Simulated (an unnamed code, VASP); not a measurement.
## AlN: VASP beside the unnamed code

The input INCAR:

```
SYSTEM = AlN
ALGO = Normal ; DIPOL = 0.5 0.5 0.257
EDIFF = 1E-6 ; ENCUT = 520
GGA = PE ; IDIPOL = 3
ISIF = 2 ; ISMEAR = 0
IVDW = 12 ; LASPH = .TRUE.
LCHARG = .TRUE. ; LDIPOL = .TRUE.
LELF = .TRUE. ; LREAL = .FALSE.
LVACPOTAV = .TRUE. ; LVHAR = .TRUE.
LWAVE = .FALSE. ; NBANDS = 11
NELM = 100 ; PREC = Accurate
SIGMA = 0.05
```

Contents of KPOINTS:

```
k-points
0
G
  9 9 1
  0 0 0
```

Contents of POSCAR:

```
AlN
1.0
    3.1214342214      0.0000000000      0.0000000000
   -1.5607171107      2.7032413320      0.0000000000
    0.0000000000      0.0000000000     17.5000000000
Al N
1 1
Direct
    0.3333333333      0.6666666667      0.2571428571
    0.6666666667      0.3333333333      0.2571428571
```

Input for the unnamed code:

```yaml
crystal:
  lattice:
    - [3.1214342214, 0.0, 0.0]
    - [-1.5607171107, 2.703241332, 0.0]
    - [0.0, 0.0, 17.5]
  atoms:
    - { symbol: Al, position: [0.3333333333, 0.6666666667, 0.2571428571] }
    - { symbol: "N", position: [0.6666666667, 0.3333333333, 0.2571428571] }
basis:
  ecutwfc: 420
kpoints:
  mp_grid: { grid: [9, 9, 1] }
hamiltonian:
  xc: pbe
  dispersion: d3bj
scf:
  occupations: { method: gaussian, width: 0.05 }
output:
  forces: true
  eigenvalues: true
efield:
  axis: 3
  dipole_correction: true
  ramp_width: 0.04
```

Alike in both runs: task single point; functional PBE; dispersion D3(BJ); k mesh 9 × 9 × 1; occupations gaussian, width 0.05 eV; no spin polarisation.

|  | VASP | unnamed code |
| --- | --- | --- |
| version | VASP 6.6.1 | unnamed code |
| potentials or method | VASP PAW PBE potentials, release 64 (Al, N) | scalar-relativistic, plane waves, PAW |
| plane-wave cutoff (eV) | 520 | 420 |
| valence electrons in the cell | 8 | 8 |

|  | VASP | unnamed code | unnamed code less VASP |
| --- | --- | --- | --- |
| gap on the k mesh at the Fermi level (eV) | 2.92 | 2.92 | 0.000 |
| least direct gap on the mesh (eV) | 3.63 | 3.63 | 0.000 |
